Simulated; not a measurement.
An element in the diamond structure gives these cold pressures by all-electron LAPW under PBE (scalar-relativistic, no spin polarisation).

```json
{"V (Å³/atom)": "35.06", "P (GPa)": "0.05"}
{"V (Å³/atom)": "33.31", "P (GPa)": "1.64"}
{"V (Å³/atom)": "29.80", "P (GPa)": "5.69"}
{"V (Å³/atom)": "26.30", "P (GPa)": "12.22"}
{"V (Å³/atom)": "22.79", "P (GPa)": "25.7"}
{"V (Å³/atom)": "19.28", "P (GPa)": "55.9"}
{"V (Å³/atom)": "15.78", "P (GPa)": "119.5"}
{"V (Å³/atom)": "14.02", "P (GPa)": "182.8"}
```

(1) Which element is it?

Results:

(1) Hf. Its zero-pressure volume in this structure is near 35.1 Å³/atom; the volume and the steepness of P(V) together point to it, though neighbours can come close. Neighbours weren't tried against these numbers.

Run times: 8 timed runs behind this (inputs of 2 atoms) took 63 s to 2 min of wall time each (median 74 s), on one thread of Arm Neoverse V1. The hosts were shared, so the times are rough. The program was a development build.
